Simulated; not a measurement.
Method: DFT PBE, scalar-relativistic, plane waves, PAW. Settings: cutoff 420 eV, Γ-centred meshes spaced at most about 0.3 Å⁻¹, and about 0.25 Å⁻¹ or finer for metals (2π included), Gaussian smearing. Collinear spin in cells that started with moments and kept them past the coarse steps, no spin elsewhere.

These are static total energies at zero pressure.

Compare these two cells of Co3Si4Ru, each relaxed at this level.

A. (site moments Co -0.3 (×2), -0.5 μB)

```yaml
crystal:
  lattice:
    - [2.86357, 0.00000, 0.00000]
    - [0.00000, 2.86357, 0.00000]
    - [0.00000, 0.00000, 11.00033]
  atoms:
    - { symbol: Co, position: [0.00000, 0.00000, 0.74377] }
    - { symbol: Co, position: [0.00000, 0.00000, 0.25623] }
    - { symbol: Co, position: [0.00000, 0.00000, 0.50000] }
    - { symbol: Si, position: [0.50000, 0.50000, 0.86378] }
    - { symbol: Si, position: [0.50000, 0.50000, 0.13622] }
    - { symbol: Si, position: [0.50000, 0.50000, 0.37825] }
    - { symbol: Si, position: [0.50000, 0.50000, 0.62175] }
    - { symbol: Ru, position: [0.00000, 0.00000, 0.00000] }
```

B. (site moments Co 0.7 (×3); Ru 0.3 μB)

```yaml
crystal:
  lattice:
    - [-2.83953, 2.83953, 2.83953]
    - [2.83953, -2.83953, 2.83953]
    - [2.83953, 2.83953, -2.83953]
  atoms:
    - { symbol: Co, position: [0.50000, 0.00000, 0.50000] }
    - { symbol: Co, position: [0.50000, 0.50000, 0.00000] }
    - { symbol: Co, position: [0.00000, 0.50000, 0.50000] }
    - { symbol: Si, position: [0.00000, 0.50000, 0.00000] }
    - { symbol: Si, position: [0.50000, 0.50000, 0.50000] }
    - { symbol: Si, position: [0.00000, 0.00000, 0.50000] }
    - { symbol: Si, position: [0.50000, 0.00000, 0.00000] }
    - { symbol: Ru, position: [0.00000, 0.00000, 0.00000] }
```

Task: Which placement of the atoms is lower in energy, and by how much?

Result: A is lower, by 40 meV/atom. The two share one framework of sites and differ in which element sits where. A has space group P4/mmm (No. 123), 11.3 Å³/atom and no gap on its mesh; B has space group Im-3m (No. 229), 11.4 Å³/atom and no gap. Counting Si atoms around Co and Ru (those within 1.25 times the shortest such distance or 1.15 times the sum of covalent radii), A and B both have Co 8, Ru 8. In A, around Co on a site of symmetry 4mm lie 8 Si at 2.42–2.43 Å, 1 Co at 2.68 Å, 1 Ru at 2.82 Å and 4 Co at 2.86 Å; Si on its first site is surrounded by 4 Co at 2.42 Å, 4 Ru at 2.52 Å, 1 Si at 2.66 Å and 5 Si at 2.86–3.00 Å; Ru has 8 Si at 2.52 Å, 2 Co at 2.82 Å and 4 Ru at 2.86 Å; 2 more sites not described. In B, Co has 8 Si at 2.46 Å, 2 Ru at 2.84 Å and 4 Co at 2.84 Å; around Si lie 2 Ru at 2.46 Å, 6 Co at 2.46 Å and 6 Si at 2.84 Å; Ru has 8 Si at 2.46 Å and 6 Co at 2.84 Å. Both come from invented guesses.

Another magnetic order may lie lower. Cells relaxed within their symmetry can be saddle points.

Run times: of two of the runs behind this (PBE cell relaxation; inputs of 8 atoms), the shorter needed 2 min of wall time and the longer 7.2 min, on one thread of Arm Neoverse V2. Launch command: `dft run input.yaml --threads 1 --pin off --max-ram 2560MiB --backend cpu --events-out ev --progress --plain --runs-dir out`. The hosts were shared with other jobs. The program was a development build.
